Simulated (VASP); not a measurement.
## Rh (an interface model): relaxation of cell and atoms with PBEsol

Rh (an interface model):

```
CELL_PARAMETERS angstrom
2.67209 0.00000 0.00000
-1.33604 2.31409 0.00000
0.00000 0.00000 26.18098
ATOMIC_POSITIONS crystal
Rh 0.00000 0.00000 0.00000
Rh 0.33333 0.66667 0.08333
Rh 0.66667 0.33333 0.16667
Rh 0.00000 0.00000 0.25000
Rh 0.33333 0.66667 0.33333
Rh 0.66667 0.33333 0.41667
Rh 0.00000 0.00000 0.50000
Rh 0.66667 0.33333 0.58333
Rh 0.33333 0.66667 0.66667
Rh 0.00000 0.00000 0.75000
Rh 0.66667 0.33333 0.83333
Rh 0.33333 0.66667 0.91667
```

The cell was built by a generator and needn't be a form met in nature.

```json
{"Program": "VASP 6.6.1", "Task": "relaxation of cell and atoms", "Functional": "PBEsol", "Potentials or basis": "VASP PAW PBE potentials, release 64 (Rh_pv)", "Cutoff": "520 eV", "k mesh": "20 × 20 × 3", "Occupations": "methfessel-paxton, width 0.1 eV", "Spin": "no spin polarisation", "Dipole correction": "no", "Further INCAR settings": "ALGO = Normal; EDIFF = 1e-06; IBRION = 2; EDIFFG = -0.01; NSW = 90; ISIF = 3"}
```

The relaxed volume is 13.50 Å³/atom, the relaxed cell is a = 2.672 Å, b = 2.672 Å, c = 26.198 Å, α = 90.00°, β = 90.00°, γ = 120.00° and the space group after relaxing (to 0.05 Å) is P6_3/mmc (No. 194). The energy gained by relaxing is 0.1 meV/atom. The ionic steps are 6, the pressure after relaxing is 0.1 GPa and the largest force after relaxing is 0.008 eV/Å. The band gap on the k mesh is none (metal or under the smearing width).

Forces in eV/Å, atoms in the order of the input:
```
Rh   0.000  0.000  0.000
Rh   0.000  0.000  0.002
Rh   0.000  0.000  0.008
Rh   0.000  0.000  0.000
Rh   0.000  0.000 -0.008
Rh   0.000  0.000 -0.002
Rh   0.000  0.000  0.000
Rh   0.000  0.000  0.002
Rh   0.000  0.000  0.008
Rh   0.000  0.000  0.000
Rh   0.000  0.000 -0.008
Rh   0.000  0.000 -0.002
```

Stress tensor (GPa, compression positive):
```
0.17 0.00 0.00
0.00 0.17 0.00
0.00 0.00 0.00
```

Step by step:
```csv
step,energy change (eV),largest force (eV/Å),pressure (GPa),volume (Å³)
1,0.0000,0.0924,0.29,161.89
2,-0.0011,0.0152,-0.09,162.11
3,-0.0011,0.0262,-0.05,162.08
4,-0.0012,0.0214,0.25,161.92
5,-0.0013,0.0129,0.14,161.99
6,-0.0013,0.0081,0.11,161.99
```

Final structure:
```cif
data_structure
_symmetry_space_group_name_H-M 'P 1'
_symmetry_Int_Tables_number 1
_cell_length_a 2.6721
_cell_length_b 2.6721
_cell_length_c 26.1979
_cell_angle_alpha 90.000
_cell_angle_beta 90.000
_cell_angle_gamma 120.000
_cell_volume 161.99
loop_
_atom_site_label
_atom_site_type_symbol
_atom_site_fract_x
_atom_site_fract_y
_atom_site_fract_z
_atom_site_occupancy
Rh1 Rh 0.00000 0.00000 0.00000 1
Rh2 Rh 0.33333 0.66667 0.08355 1
Rh3 Rh 0.66667 0.33333 0.16660 1
Rh4 Rh 0.00000 0.00000 0.25000 1
Rh5 Rh 0.33333 0.66667 0.33340 1
Rh6 Rh 0.66667 0.33333 0.41645 1
Rh7 Rh 0.00000 0.00000 0.50000 1
Rh8 Rh 0.66667 0.33333 0.58355 1
Rh9 Rh 0.33333 0.66667 0.66660 1
Rh10 Rh 0.00000 0.00000 0.75000 1
Rh11 Rh 0.66667 0.33333 0.83340 1
Rh12 Rh 0.33333 0.66667 0.91645 1
```

Levels at points of the mesh, in eV from the Fermi level:
| k point | band 86 | band 87 | band 88 | band 89 | band 90 | band 91 |
| --- | --- | --- | --- | --- | --- | --- |
| (0.00, 0.00, 0.00) | -1.07 | -1.07 | -1.05 | -1.05 | -1.00 | -1.00 |
| (0.50, 0.00, 0.00) | 0.65 | 0.66 | 0.71 | 0.72 | 0.73 | 0.79 |

Wall time 16 min on 4 MPI ranks on Intel(R) Xeon(R) 6975P-C (Granite Rapids) (shared host), peak memory 0.97 GiB a rank.

Caveat: the PAW data sets were made with another functional, which shifts forces and pressure a little.
